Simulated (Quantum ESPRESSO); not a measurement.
# H on fcc sites of Pt(111): a series in the coverage, part 4 of 9

Aim: how the results for H on fcc sites of Pt(111) change with the coverage.

Quantum ESPRESSO 7.5; plane-wave DFT, PBE, GBRV ultrasoft pseudopotentials.

So far. Step 4 (Relaxing the ions of the reference): The relaxation lowers the energy by 1 meV an atom. Step 5 (Relaxation with pw.x, 0 ML):  On the free atoms the largest force ends at 0.031 eV/Å.

## Step 6: SCF with pw.x, 0 ML

A run under open boundaries on these atoms gives the vacuum levels.

m0.esm.in

```
&control
  prefix = 'm0.esm'
  outdir = './out'
  pseudo_dir = './pseudo'
  calculation = 'scf'
  tprnfor = .true.
/
&system
  ibrav = 0
  nat = 3
  ntyp = 1
  ecutwfc = 40
  ecutrho = 200
  occupations = 'smearing'
  smearing = 'mv'
  degauss = 0.02
  assume_isolated = 'esm'
  esm_bc = 'bc1'
/
&electrons
  conv_thr = 1e-07
  mixing_beta = 0.25
  electron_maxstep = 160
  mixing_mode = 'local-TF'
  mixing_ndim = 12
/
ATOMIC_SPECIES
  Pt  195.0840  pt_pbe_v1.4.uspp.F.UPF
CELL_PARAMETERS angstrom
  2.80418559509881 0.00000000000000 0.00000000000000
  1.40209279754940 2.42849596228195 0.00000000000000
  0.00000000000000 0.00000000000000 18.74249197279848
ATOMIC_POSITIONS crystal
  Pt  0.333333333300 0.333333333300 -0.122417158500
  Pt  0.666666666700 0.666666666700 0.000000000000
  Pt  0.000000000000 0.000000000000 0.122417158500
K_POINTS automatic
  9 9 1 0 0 0
```

Run with:

```console
OMP_NUM_THREADS=1 mpirun -n 16 pw.x -nk 4 -in m0.esm.in > m0.esm.out
```

What it wrote:

```text
[banner, memory and clock lines left out]
Program PWSCF v.7.5 starts
[citation notice left out]

[...]
Message from routine setup:
[...]
bravais-lattice index     =            0
     lattice parameter (alat)  =       5.2991  a.u.
     unit-cell volume          =     861.3270 (a.u.)^3
     number of atoms/cell      =            3
     number of atomic types    =            1
     number of electrons       =        48.00
     number of Kohn-Sham states=           29
     kinetic-energy cutoff     =      40.0000  Ry
     charge density cutoff     =     200.0000  Ry
     scf convergence threshold =      1.0E-07
     mixing beta               =       0.2500
     number of iterations used =           12  local-TF  mixing
     Exchange-correlation=  SLA  PW   PBX  PBC
                           (   1   4   3   4   0   0   0)

     Effective Screening Medium Method
     Boundary Conditions: Vacuum-Slab-Vacuum
     total charge in unit cell        =   0.0000
     grid points for fit at edges     =        4

[...]
PseudoPot. # 1 for Pt read from file:
     ./pseudo/pt_pbe_v1.4.uspp.F.UPF
     Pseudo is Ultrasoft + core correction, Zval = 16.0
     Generated by new atomic code, or converted to UPF format
     Using radial grid of  985 points,  6 beta functions with:
                l(1) =   0
                l(2) =   0
                l(3) =   1
                l(4) =   1
                l(5) =   2
                l(6) =   2
     Q(r) pseudized with  8 coefficients,  rinner =    1.300   1.300   1.300
                                                       1.300   1.300

     atomic species   valence    mass     pseudopotential
     Pt               16.00   195.08400     Pt( 1.00)

     12 Sym. Ops., with inversion, found ( 6 have fractional translation)

[...]
number of k points=    12  Marzari-Vanderbilt smearing, width (Ry)=  0.0200
[...]
Dense  grid:    41073 G-vectors     FFT dimensions: (  24,  24, 160)

     Smooth grid:    29555 G-vectors     FFT dimensions: (  24,  24, 144)

     Initial potential from superposition of free atoms

     starting charge      46.5000, renormalised to      48.0000

     negative rho (up, down):  5.586E-01 0.000E+00
     Starting wfcs are   36 randomized atomic wfcs

     per-process dynamical memory:    13.9 Mb

     Self-consistent Calculation

     iteration #  1     ecut=    40.00 Ry     beta= 0.25
     Davidson diagonalization with overlap
     ethr =  1.00E-02,  avg # of iterations =  6.4

     negative rho (up, down):  5.486E-01 0.000E+00

     total energy              =    -632.42015170 Ry
     estimated scf accuracy    <       3.88247679 Ry

     iteration #  2     ecut=    40.00 Ry     beta= 0.25
[...]
negative rho (up, down):  5.375E-01 0.000E+00

[...]
total energy              =    -631.58005800 Ry
     estimated scf accuracy    <       2.32724365 Ry

     iteration #  3     ecut=    40.00 Ry     beta= 0.25
[...]
negative rho (up, down):  5.546E-01 0.000E+00

[...]
total energy              =    -631.87949885 Ry
     estimated scf accuracy    <       0.17877479 Ry

     iteration #  4     ecut=    40.00 Ry     beta= 0.25
[...]
negative rho (up, down):  5.565E-01 0.000E+00

[...]
total energy              =    -631.95368112 Ry
     estimated scf accuracy    <       0.05117111 Ry

     iteration #  5     ecut=    40.00 Ry     beta= 0.25
[...]
negative rho (up, down):  5.607E-01 0.000E+00

[...]
total energy              =    -631.97591655 Ry
     estimated scf accuracy    <       0.02053564 Ry

     iteration #  6     ecut=    40.00 Ry     beta= 0.25
[...]
negative rho (up, down):  5.709E-01 0.000E+00

[...]
total energy              =    -631.97609020 Ry
     estimated scf accuracy    <       0.01495785 Ry

[...]
iteration # 27     ecut=    40.00 Ry     beta= 0.25
[...]
negative rho (up, down):  5.154E-01 0.000E+00

[...]
total energy              =    -631.98885739 Ry
     estimated scf accuracy    <       0.00000035 Ry

     iteration # 28     ecut=    40.00 Ry     beta= 0.25
[...]
negative rho (up, down):  5.154E-01 0.000E+00

[...]
total energy              =    -631.98885929 Ry
     estimated scf accuracy    <       0.00000025 Ry

     iteration # 29     ecut=    40.00 Ry     beta= 0.25
[...]
negative rho (up, down):  5.154E-01 0.000E+00

[...]
total energy              =    -631.98885902 Ry
     estimated scf accuracy    <       0.00000018 Ry

     iteration # 30     ecut=    40.00 Ry     beta= 0.25
[...]
negative rho (up, down):  5.154E-01 0.000E+00

[...]
End of self-consistent calculation

          k = 0.0000 0.0000 0.0000 (  3731 PWs)   bands (ev):

   -58.4644 -58.2647 -58.2647 -57.8534 -57.8534 -57.8523 -57.8523 -57.7641
   -57.7327 -14.6522 -12.8781 -12.4153  -9.2294  -9.1370  -9.1370  -8.7897
    -8.7694  -8.7694  -8.5362  -8.5362  -7.1145  -7.1145  -6.4379  -6.4379
    -6.4351  -5.7756  -5.7756  -4.8591  -0.7253

          k = 0.0000 0.1283 0.0000 (  3695 PWs)   bands (ev):

   -58.4580 -58.3034 -58.2741 -57.8900 -57.8893 -57.8626 -57.8613 -57.7580
   -57.7310 -14.2364 -12.4634 -12.0243  -9.4926  -9.2879  -9.1695  -8.8428
    -8.6732  -8.5851  -8.5513  -8.2288  -7.4834  -7.2266  -7.1140  -6.6102
    -6.4466  -5.7641  -5.3612  -3.4709  -0.4281

[...]
the Fermi energy is    -5.7605 ev

!    total energy              =    -631.98886029 Ry
     estimated scf accuracy    <       0.00000006 Ry
     smearing contrib. (-TS)   =      -0.00059319 Ry
     internal energy E=F+TS    =    -631.98826711 Ry

     The total energy is F=E-TS. E is the sum of the following terms:
     one-electron contribution =    4900.56554000 Ry
     hartree contribution      =   -2455.69709865 Ry
     xc contribution           =    -170.46911573 Ry
     ewald contribution        =   -2906.38759273 Ry

     convergence has been achieved in  30 iterations

     negative rho (up, down):  5.154E-01 0.000E+00

     Forces acting on atoms (cartesian axes, Ry/au):

     atom    1 type  1   force =    -0.00000000    0.00000000   -0.00128343
     atom    2 type  1   force =    -0.00000000    0.00000000    0.00000000
     atom    3 type  1   force =    -0.00000000    0.00000000    0.00128343

     Total force =     0.001815     Total SCF correction =     0.000757
     SCF correction compared to forces is large: reduce conv_thr to get better values

[...]
```

Wall time 8.3 s (16 MPI ranks of Arm Neoverse V2, shared host); peak memory 0.89 GiB; 2.2 min of CPU time.

This step gave:

* Fermi energy: -5.761 eV
* vacuum line at the lower end of the cell, over the Fermi level: 5.761 eV
* vacuum line at the upper end of the cell, over the Fermi level: 5.761 eV

Electrostatic potential energy of an electron; zero at the Fermi level. The potential energy, planar mean by z:

z (Å), potential energy, planar mean (eV) and a bar from the least value:
```
       -9        5.8 ##############################
       -8        5.8 ##############################
       -7        5.8 ##############################
       -6        5.8 ##############################
       -5        5.7 ##############################
       -4        5.2 #############################
       -3       -5.5 ###################
       -2      -20.6 ####
       -1       -0.4 ########################
        0      -24.6 
        1       -0.4 ########################
        2      -20.6 ####
        3       -5.5 ###################
        4        5.2 #############################
        5        5.7 ##############################
        6        5.8 ##############################
        7        5.8 ##############################
        8        5.8 ##############################
        9        5.8 ##############################
```

The vacuum levels are read from the outermost 0.7 Å of the cell on either side.

Inside the slab this potential holds the local part of the pseudopotentials, which can be repulsive at the nuclei; only its value in the vacuum has a meaning of its own.

[end of part 4 of 9]

[Logs are printed without paths, hosts, clocks, repeated set-up lines and the standing remarks that a program may print on its own settings, such as how far it seeks lower states.]

[Hosts, paths, dates, database ids (printed as entryN), source tags and the programs' standing remarks are cut or masked in the printed files.]

[Maps of the electrostatic potential energy from the unnamed code leave out the sawtooth potential of an applied field or a dipole correction, so their vacuum need not be flat; planar profiles and work functions include it.]
